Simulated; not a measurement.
# A plane-wave run on LaCo₂

Input file of the program:

```yaml
crystal:
  lattice:
    - [4.286503, 0.048048, 0.126199]
    - [-2.10164, 3.619247, -0.066521]
    - [0.110547, -0.003461, 3.755303]
  atoms:
    - { symbol: Co, position: [0.332297, 0.672153, 0.513469], spin: 3, spin_axis: [0.9995, 0.0112, 0.02943] }
    - { symbol: Co, position: [0.657928, 0.318796, 0.499048], spin: 3, spin_axis: [0.9995, 0.0112, 0.02943] }
    - { symbol: La, position: [0.989844, 0.990748, 0.999117] }
kpoints:
  mp_grid: { grid: [5, 5, 5], shift: [0.0, 0.0, 0.5] }
magnetization:
  noncollinear: true
  spin_orbit: true
scf:
  occupations: { method: methfessel_paxton, width: 0.0131 }
  lower_state_search: "off"
  max_iter: 200
hamiltonian:
  pseudopotentials: { kind: paw_fr }
  xc: r2scan
basis:
  ecutwfc: 500
  fft_grid_basis: typed
output:
  forces: true
  stress: true
  eigenvalues: true
  bader: true
  populations: true
  elf: true
  write_potential: true
  volumetric_format: npy
  dos:
    e_range: [-12, 8]
    de: 0.05
    projected: { site_lists: { Co: [Co], La: [La] } }
    method: { smearing: { sigma: 0.1, scheme: gaussian } }
checkpoint:
  read: saved_state
```

The saved state is an earlier solution for the same cell, perhaps on another mesh. Magnetic state (reached from a saved solution, and it need not be the lowest): Co1 along (1.00, 0.01, 0.03), Co2 along (1.00, 0.01, 0.03).

Excerpt of what it printed:

```
La: projections on atomic orbitals take those of the free atom [Kr 4d10] 4f0 5s2 5p6 5d1 6s2, of charge +0.00 (hamiltonian.pseudopotentials.projection_atoms); the dataset's partial waves leave at most 8.5e-6 of an orbital's norm unspanned inside its sphere
Pseudopotentials: kind: paw_fr
Pseudopotential: Co, paw_fr, valence charge 17, recommended cutoff 500 eV (meta_gga), Co.paw#standard-fr
Pseudopotential: La, paw_fr, valence charge 11, recommended cutoff 500 eV (meta_gga), La.paw#standard-fr
Functional definition: r2SCAN
  exchange = r2scan_x(k0 = k0, k1 = k1, a1 = a1)
  correlation = r2scan_c
Crystal: 3 atoms, lattice volume = 58.588 Å³
Basis set: ecut = 500 eV, 1489 PW (Γ), exchange–correlation on 128×128×120 points (64 copies of the dense FFT grid, shifted against one another)
Bands: 54, of which v1, the nominal top of the filled ones, is band 45 counted from 1 (44 counted from 0)
Symmetry: 1 space group operations
Magnetic group: BNS 1.1 (UNI 1), of the structure as read, at distance tolerance 3.9e-5 Å
k-points: 125
Initial density: read from a saved state, or passed on in memory by an earlier SCF of this step, an earlier step, the calling program or the single point that the run made first
Starting moments: Σ|m| = 6 μB on 2 of 3 sites; this step starts from the density that it was given
Functional: x = r2scan, c = r2scan; τ floored in thin density (d = 2e-4 eV/Å³)
SCF iter   1: F=—  Δρ=1.34e-2  dr2=3.73e-3  dr2_τ=4.47e-3  dr2_m=2.40e-2  |M|=2.49e0 ∫|m|=4.30e0 μB
SCF iter   2: F=—  S|Δr|=    0.00e0  Δρ=5.01e-3  dr2=1.17e-3  dr2_τ=8.65e-4  dr2_m=1.16e-4  |M|=2.49e0 ∫|m|=4.29e0 μB  κ⁻¹=1.0e0(r=1)
SCF iter   3: F=—  S|Δr|=    0.00e0  Δρ=3.74e-3  dr2=5.43e-4  dr2_τ=4.93e-4  dr2_m=4.10e-5  |M|=2.49e0 ∫|m|=4.30e0 μB  κ⁻¹=3.2e-2(r=2)
SCF iter   4: F=—  S|Δr|=    0.00e0  Δρ=6.55e-4  dr2=1.15e-4  dr2_τ=8.96e-6  dr2_m=1.89e-5  |M|=2.49e0 ∫|m|=4.30e0 μB  κ⁻¹=1.3e-2(r=3)
SCF iter   5: F=—  S|Δr|=    0.00e0  Δρ=3.52e-4  dr2=2.83e-5  dr2_τ=1.32e-6  dr2_m=1.72e-5  |M|=2.49e0 ∫|m|=4.31e0 μB  κ⁻¹=3.4e-3(r=4)
SCF iter   6: F=—  S|Δr|=    0.00e0  Δρ=1.86e-4  dr2=9.36e-6  dr2_τ=3.47e-7  dr2_m=2.05e-6  |M|=2.49e0 ∫|m|=4.31e0 μB  κ⁻¹=9.6e-5(r=5)
SCF iter   7: F=—  S|Δr|=    0.00e0  Δρ=2.35e-4  dr2=2.66e-5  dr2_τ=1.54e-7  dr2_m=4.33e-6  |M|=2.49e0 ∫|m|=4.31e0 μB  κ⁻¹=1.4e-5(r=6)
SCF iter   8: F=—  S|Δr|=    0.00e0  Δρ=1.14e-4  dr2=5.35e-7  dr2_τ=1.60e-7  dr2_m=1.80e-6  |M|=2.49e0 ∫|m|=4.31e0 μB
SCF iter   9: F=—  S|Δr|=    0.00e0  Δρ=6.20e-5  dr2=1.66e-6  dr2_τ=1.89e-8  dr2_m=2.25e-7  |M|=2.49e0 ∫|m|=4.31e0 μB  κ⁻¹=1.0e0(r=1)
SCF iter  10: F=—  S|Δr|=    0.00e0  Δρ=4.22e-5  dr2=8.01e-7  dr2_τ=1.01e-8  dr2_m=2.10e-7  |M|=2.49e0 ∫|m|=4.31e0 μB  κ⁻¹=2.6e-1(r=2)
SCF iter  11: F=—  S|Δr|=    0.00e0  Δρ=2.26e-5  dr2=2.06e-7  dr2_τ=4.81e-9  dr2_m=2.84e-8  |M|=2.49e0 ∫|m|=4.31e0 μB  κ⁻¹=3.7e-3(r=3)
SCF iter  12: F=—  S|Δr|=    0.00e0  Δρ=1.32e-5  dr2=7.25e-8  dr2_τ=8.42e-10  dr2_m=1.57e-9  |M|=2.49e0 ∫|m|=4.31e0 μB  κ⁻¹=5.3e-4(r=4)
SCF iter  13: F=-16510.4325 eV  S|Δr|=    0.00e0  Δρ=1.29e-5  dr2=3.32e-8  dr2_τ=9.39e-10  dr2_m=3.13e-9  |M|=2.49e0 ∫|m|=4.31e0 μB
Magnetization: |M| = 2.4860 μB,  M = (+2.4849, +0.0278, +0.0708) μB
Absolute magnetization: 4.3149 μB (∫|m|, with the PAW one-centre terms)
  site 0: m = (+1.6813, +0.0189, +0.0492) μB, |m| = 1.6822 μB  (R = 0.97 Å)
  site 1: m = (+1.6846, +0.0189, +0.0492) μB, |m| = 1.6854 μB  (R = 0.97 Å)
  site 2: m = (-0.2268, -0.0026, -0.0070) μB, |m| = 0.2270 μB  (R = 1.22 Å)
Free energy (F): -16510.4325 eV
Harris-Foulkes:  -16510.4325 eV  (|F-HF|=5.74e-8)
Internal energy: -16510.4325 eV  (E = F + TS)
E sigma→0 (E₀):  -16510.4325 eV
Entropy (-TS):   0.0000 eV (0.001 meV/atom)
Fermi energy:    13.7158 eV
Step filling:    the computed levels leave a gap of 0.0013 eV = 0.1 smearing widths at the electron count; against every level under it full and every level over it empty, smearing changes F+E_penalty+E_count by -0.017 meV and its σ→0 estimate by -0.018 meV
--- Per-component energies (eV) ---
  E_band       = -713.9979
  E_kinetic    = 1104.4217
  E_local      = -7987.5183  (includes V_loc(G=0)·N_el)
  E_nonlocal   = 1012.5440
  E_hartree    = 3414.1065
  E_xc         = -445.5024
  E_vxc        = -617.7941  (∫ρ·V_xc dr)
  E_paw        = -8475.3049  (= ΣΔE_a)
  E_vpaw       = -1091.6526  (= ΣTr[D̂ρ^β])
  E_aug_tail   = 0.0000  (compensation charges beyond the density's cutoff)
  E_vtau       = 37.7904  (kinetic-family band-sum trace: ∫τ·v_τ [+ j·A + Jᵃ·Aᵃ] dr)
  E_ewald      = -5132.6565
  E_core_change = -0.5226  (= ΣΔE_core)
  E_smearing   = 0.0000  (= −TS)
--- Forces (eV/Å), atoms counted from 1 ---
  atom   1  Co     0.0395    -0.2974    -0.2284
  atom   2  Co    -0.0671     0.2559     0.0906
  atom   3  La     0.0275     0.0415     0.1378
--- Stress (GPa, compression-positive) ---
       -6.1468      -0.6680      -1.3396
       -0.6683      -5.6276      -0.1007
       -1.3394      -0.1008       6.4060
  P = ⅓ Tr σ = -1.7895 GPa (-17.895 kbar)
--- Löwdin populations: 3 sites ---
  site symbol       q [e]
     0     Co     16.6783
     1     Co     16.6777
     2     La     11.3299
  spilling = 0.0070 (of n_electrons = 45.0000)
--- Bader charges: 3 sites ---
  site symbol  charge [e]  shift [e]  m_x [muB]  m_y [muB]  m_z [muB]
     0     Co     -0.6641     0.0000     1.4570     0.0163     0.0420
     1     Co     -0.6642     0.0000     1.4604     0.0163     0.0421
     2     La      1.3283     0.0000    -0.4321    -0.0049    -0.0133
```

Absolute energies hang on the potentials; compare differences alone.

Origin: a cell with some sites substituted, so it need not be a known compound. Caveats: the k mesh is coarse if the cell is a metal.

Run time: the run behind this (3 atoms in its input) took 4.2 min on 2 threads (processor not recorded). The program was a development build.
